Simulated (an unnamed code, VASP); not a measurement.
## MnAs in VASP and in the unnamed code

File INCAR:

```
ALGO = Normal
EDIFF = 1E-7
ENCUT = 520
GGA = PE
ISIF = 2
ISMEAR = 1
ISPIN = 2
LASPH = T
LCHARG = F
LDAU = T
LDAUJ = 0 0
LDAUL = 2 -1
LDAUPRINT = 1
LDAUTYPE = 2
LDAUU = 1.83 0
LMAXMIX = 4
LORBIT = 11
LREAL = F
LWAVE = F
MAGMOM = 4 0
NBANDS = 20
NELM = 150
PREC = Accurate
SIGMA = 0.15
```

KPOINTS

```
k-points
0
Gamma
  6 6 6
```

POSCAR

```
MnAs
1.0
    0.0000000000      2.6183033800      2.6183033800
    2.6183033800      0.0000000000      2.6183033800
    2.6183033800      2.6183033800      0.0000000000
Mn As
1 1
Direct
    0.0000000000      0.0000000000      0.0000000000
    0.5000000000      0.5000000000      0.5000000000
```

Input for the unnamed code:

```yaml
crystal:
  lattice:
    - [0.0, 2.61830338, 2.61830338]
    - [2.61830338, 0.0, 2.61830338]
    - [2.61830338, 2.61830338, 0.0]
  atoms:
    - { symbol: Mn, position: [0.0, 0.0, 0.0], spin: 4.0 }
    - { symbol: As, position: [0.5, 0.5, 0.5] }
kpoints:
  mp_grid: { grid: [6, 6, 6], shift: [0, 0, 0] }
magnetization:
  spin_polarized: true
scf:
  occupations: { method: methfessel_paxton, width: 0.15 }
hamiltonian:
  pseudopotentials: { kind: paw }
  xc: pbe
  hubbard:
    projectors: all-electron-ortho-atomic
    sites: [{ species: Mn, l: d, u_eff: 1.83 }]
basis:
  ecutwfc: 420
  xc_grid: 1
output:
  forces: true
  stress: true
  eigenvalues: true
  write_density: true
  write_potential: true
  elf: true
  volumetric_format: npy
```

The cell was built by a generator and needn't be a form met in nature.

Alike in both runs: task single point; functional PBE; k mesh 6 × 6 × 6; occupations methfessel-paxton of order 1, width 0.15 eV; collinear spin; Hubbard terms Mn d U = 1.83 eV.

|  | VASP | unnamed code |
| --- | --- | --- |
| version | VASP 6.6.1 | unnamed code |
| potentials or method | VASP PAW PBE potentials, release 64 (Mn_pv, As) | PAW plane waves |
| plane-wave cutoff (eV) | 520 | 420 |
| valence electrons in the cell | 18 | 30 |

VASP gave:

* gap on the k mesh at the Fermi level (eV): none
* pressure (GPa): 1.8
* net moment per atom (μB): 1.98
* size of the moment on the site where the two differ most (μB): 4.02

Task: Which values does the unnamed code return?

Result: gap on the k mesh at the Fermi level (eV): none; pressure (GPa): 1.9; net moment per atom (μB): 1.97; size of the moment on the site where the two differ most (μB): 3.96.

Site moments also hang on the region over which each program counts them. The programs project onto different local orbitals, so the same U acts differently. A gap of «none» marks a metal or a gap that the smearing closes. The two sets of potentials don't hold the same shells in valence. The unnamed code warned: «filled_band_counts_differ_across_k_points».

Caveats: a cell with one magnetic atom can't hold antiferromagnetic order, which such compounds often take; the U is typed as a test and isn't derived for this compound. The state reached can hang on the start; a lower one may exist.
